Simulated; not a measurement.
**Al5Co3Ni2: stable or not**

The structure comes from a generated guess, relaxed at this level; another structure or a mixture of phases may lie lower.

Level of theory: DFT PBE, scalar-relativistic, plane waves, PAW. Settings of the last relaxation (10-atom cell): 420 eV, 14×14×4 k points, Gaussian smearing of 0.10 eV, collinear spin.

```cif
data_structure
_symmetry_space_group_name_H-M 'P4/mmm'
_symmetry_Int_Tables_number 123
_cell_length_a 2.8456
_cell_length_b 2.8456
_cell_length_c 14.5830
_cell_angle_alpha 90.000
_cell_angle_beta 90.000
_cell_angle_gamma 90.000
_cell_volume 118.08
loop_
_atom_site_label
_atom_site_type_symbol
_atom_site_symmetry_multiplicity
_atom_site_Wyckoff_symbol
_atom_site_fract_x
_atom_site_fract_y
_atom_site_fract_z
_atom_site_occupancy
Al1 Al 1 c 0.50000 0.50000 0.00000 1
Al2 Al 2 h 0.50000 0.50000 0.20402 1
Al3 Al 2 h 0.50000 0.50000 0.40145 1
Co1 Co 2 g 0.00000 0.00000 0.30307 1
Co2 Co 1 b 0.00000 0.00000 0.50000 1
Ni1 Ni 2 g 0.00000 0.00000 0.89703 1
```

Energies over the elements count from the elements' standard structures at the same level, with no fitted energy shifts.

Question: These tests were run: energy against the elements; random kick, then relaxation without symmetry; phonons at Γ; elastic tensor. What do they show?

Answer:

| test | result |
| --- | --- |
| energy against the elements | −0.61 eV/atom |
| random kick, then relaxation without symmetry | returns |
| phonons at Γ | lowest optical mode 101 cm⁻¹ |
| elastic tensor | least eigenvalue 88 GPa |

It fails none of these tests. Other phases of the system weren't compared here, so this isn't yet thermodynamic stability. Phonons away from Γ weren't computed.

The kick test ran on a coarse mesh. The run for the phonons used a 14×14×4 k mesh and Fermi–Dirac smearing of 0.15 eV. The run for the elastic tensor used a 14×14×4 k mesh and Fermi–Dirac smearing of 0.15 eV.

Wall time of the runs, where recorded: PBE single point (10 atoms), 50 s; PBE cell relaxation (2 runs, 10 atoms), 77 s to 2.7 min each; PBE phonon run, 9.6 min; PBE elastic-constant run (10 atoms), 10 min. They ran on 4 threads of Intel Xeon Platinum 8375C (Ice Lake). Launch command: `dft run input.yaml --threads 4 --pin off --max-ram 8192MiB --backend cpu --events-out ev --progress --plain --runs-dir out`. This isn't a like-for-like benchmark. The hosts were shared, and the program was a development build.
